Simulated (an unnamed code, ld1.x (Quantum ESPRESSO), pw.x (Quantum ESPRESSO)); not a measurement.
## Equation-of-state test of one ultrasoft potential (Cs)

```
Element                 : Cs (Z = 55)
Generator               : ld1.x (Quantum ESPRESSO) 7.5
Type                    : ultrasoft
Functional              : PBE
Relativity              : scalar-relativistic
Frozen core             : [Kr] 4d10
Valence charge          : 9
Reference configuration : 5s2 5p6 5d0 6s1 6p0
Partial waves           : 5s (bound): rcut 2.60, rcutus 3.35 bohr; 6s (bound): rcut 2.60, rcutus 3.35 bohr; 5p (bound): rcut 2.75, rcutus 2.85 bohr; 6p (bound, empty): rcut 2.75, rcutus 2.85 bohr; 5d (bound, empty): rcut 3.90, rcutus 4.75 bohr; 5d channel at 0.6 Ry: rcut 3.90, rcutus 4.75 bohr
Local potential         : all-electron potential smoothed inside 4.50 bohr (lloc = -1)
Core correction         : a·sin(br)/r model core inside 1.85 bohr
Augmentation charge     : PSQ, inside the norm-conserving radii
```

Atomic tests: cutoffs needed: 10 Ry and 15 Ry (the cutoffs (Ry, on a coarse ladder) from which the occupation-weighted sum of valence levels, in a spherical-Bessel basis at the reference potential, stays within 10 and 1 mRy of its value at 400 Ry); ghost test: no extra level below or beside the all-electron valence levels (s, p, d, f tested) (spherical-Bessel basis up to 400 Ry, 20 bohr box); configuration tests: test run stopped at test 2 of 7 (negative rho).

Crystal test: sc Cs in pw.x 7.5, no spin, 8³ k-points, Fermi–Dirac smearing 0.01 Ry, cutoffs 40/320 Ry. The reference is all-electron LAPW (unnamed code) with the same functional, mesh and smearing; V0 and B0 come from Birch–Murnaghan fits to the pressures at five volumes. Errors are pseudo minus all-electron; Δ is the rms difference of the E(V) curves that follow from these fits, minima aligned, over ±6 % about the mean V0. Mesh and smearing are coarse, so the numbers serve the comparison and aren't converged zero-temperature values; the lattice is a test structure that the element need not adopt.

```json
{"V (Å³/atom)": "121.191", "P all-electron (GPa)": "0.08", "P pseudo (GPa)": "0.09"}
{"V (Å³/atom)": "124.380", "P all-electron (GPa)": "0.04", "P pseudo (GPa)": "0.04"}
{"V (Å³/atom)": "127.569", "P all-electron (GPa)": "-0.00", "P pseudo (GPa)": "0.00"}
{"V (Å³/atom)": "130.758", "P all-electron (GPa)": "-0.03", "P pseudo (GPa)": "-0.03"}
{"V (Å³/atom)": "133.947", "P all-electron (GPa)": "-0.06", "P pseudo (GPa)": "-0.06"}
```

All-electron: a0 = 5.034 Å (V0 = 127.56 Å³/atom), B0 = 1.4 GPa.

Pseudopotential: mean pressure error (GPa): +0.00; a0 (Å): 5.039; a0 error (%): +0.10; B0 error (%): +1.2; Δ (meV/atom): 0.1. Atomic configuration tests: test run stopped at test 2 of 7 (negative rho).

Q: At the middle volume, how do free energy and pressure move when the wave cutoff is lowered (ecutrho held at 320 Ry)?

A:

```json
{"cutoff (Ry)": "18", "shift of F (meV/atom)": "+2.5", "shift of P (GPa)": "-0.01"}
{"cutoff (Ry)": "24", "shift of F (meV/atom)": "+1.2", "shift of P (GPa)": "-0.00"}
{"cutoff (Ry)": "32", "shift of F (meV/atom)": "+0.1", "shift of P (GPa)": "+0.00"}
```

The run at the middle volume (35 k-points, 8 iterations) took about 28 s on one core of a shared host (Neoverse-V1, 32 threads, 247 GiB, load 15).
